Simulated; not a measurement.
CuO:

```
CELL_PARAMETERS angstrom
2.55255 0.00000 0.00000
0.00000 2.55255 0.00000
0.00000 0.00000 2.55255
ATOMIC_POSITIONS crystal
Cu 0.00000 0.00000 0.00000
O 0.50000 0.50000 0.50000
```

Measurements of this composition are mostly on another form, of space group No. 15.

* Program: an electronic-structure code
* Task: relaxation of cell and atoms
* Functional: PBE
* Dispersion: D3(BJ)-ATM
* Potentials or basis: built-in PAW
* Cutoff: 420 eV (not typed: the program's choice for these potentials)
* k mesh: 10 × 10 × 10
* Occupations: fermi-dirac, width 0.05 eV
* Spin: no spin polarisation

At the start: volume 8.32 Å³/atom.

**Question.** Where does the relaxation end?

**Answer.** It ends after 7 steps and the volume is 8.92 Å³/atom (+7.3 %); space group Pm-3m (No. 221, to 0.05 Å).

The path:
| step | energy change (eV) | largest force (eV/Å) | volume (Å³) |
| --- | --- | --- | --- |
| 1 | 0.0000 | 0.0000 | 16.63 |
| 2 | -0.0355 | 0.0000 | 17.17 |
| 3 | -0.0468 | 0.0000 | 17.73 |
| 4 | -0.0467 | 0.0000 | 17.79 |
| 5 | -0.0543 | 0.0000 | 17.79 |
| 6 | -0.0542 | 0.0000 | 17.84 |
| 7 | -0.0543 | 0.0000 | 17.84 |

Final structure:
```yaml
crystal:
  lattice:
    - [2.61285, 0.00000, 0.00000]
    - [0.00000, 2.61285, 0.00000]
    - [0.00000, 0.00000, 2.61285]
  atoms:
    - { symbol: Cu, position: [0.00000, 0.00000, 0.00000] }
    - { symbol: O, position: [0.50000, 0.50000, 0.50000] }
```

Caveat: the plane-wave basis is chosen anew once the cell has moved, so the energies of steps on either side of that aren't comparable; the pressure holds a Pulay correction of +0.8 GPa for the finite cutoff; an odd number of electrons without spin polarisation forces a metal; a magnetic or distorted state may lie lower; the run has no spin polarisation; pairwise dispersion overbinds metals, which lowers pressure and volume.

Run time: the run behind this (2 atoms in its input) took 6 s of wall time on 2 threads of Arm Neoverse V2, with a peak memory of 0.28 GiB. Launch command: `dft run input.yaml --threads 2 --pin off --max-ram 5632MiB --backend cpu --events-out ev --progress --plain --runs-dir out`. The host was shared with other jobs. The program was a development build.
